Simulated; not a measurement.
Level of theory: DFT PBE, scalar-relativistic, plane waves, PAW. All cells share a 420 eV cutoff and Γ-centred k meshes spaced at most about 0.3 Å⁻¹ (about 0.25 or finer for metals, 2π included). No spin polarisation.

All energies are static (0 K, no zero-point motion).

Two relaxed structures of TeF3:

1.

Space group P4/mmm (No. 123). a = 3.619 Å, b = 3.619 Å, c = 7.187 Å, α = 90.00°, β = 90.00°, γ = 90.00°
```json
{"atom": "Te", "site": "1a", "symmetry": "4/mmm", "x": "0.0000", "y": "0.0000", "z": "0.0000"}
{"atom": "F", "site": "2g", "symmetry": "4mm", "x": "0.0000", "y": "0.0000", "z": "0.2740"}
{"atom": "F", "site": "1c", "symmetry": "4/mmm", "x": "0.5000", "y": "0.5000", "z": "0.0000"}
```

2.

Space group Pm-3m (No. 221). a = 4.480 Å, b = 4.480 Å, c = 4.480 Å, α = 90.00°, β = 90.00°, γ = 90.00°
```csv
atom,site,symmetry,x,y,z
Te,1a,m-3m,0.0000,0.0000,0.0000
F,3d,4/mm.m,0.5000,0.0000,0.0000
```

**Question.** Which is lower in energy, and by how much?

**Answer.** Cell 2 is lower, by 142 meV/atom. Cell 1 has space group P4/mmm (No. 123), 23.5 Å³/atom and no gap on its mesh; cell 2 has the ReO3 type, space group Pm-3m (No. 221), 22.5 Å³/atom and no gap. Counting F atoms around Te (those within 1.25 times the shortest such distance or 1.15 times the sum of covalent radii), cell 1 has Te 2 and cell 2 has Te 6. In cell 1, Te has 2 F at 1.97 Å and 4 F at 2.56 Å; around F on a site of symmetry 4mm lies 1 Te at 1.97 Å; F on a site of symmetry 4/mmm has 4 Te at 2.56 Å. In cell 2, Te is surrounded by 6 F at 2.24 Å; around F lie 2 Te at 2.24 Å. Both come from invented guesses.

Weakly bound directions are ill-defined at this level, which has no dispersion term (P4/mmm), and this can change margins and order among such cells. These runs have no spin–orbit coupling, which can matter for Te. In P4/mmm, Pm-3m an odd number of electrons in the primitive cell allows no gap without spin; a larger cell or a magnetic state could open one. A magnetic state wasn't ruled out in cells without spin, among them P4/mmm, Pm-3m. Cells relaxed within their symmetry can be saddle points.
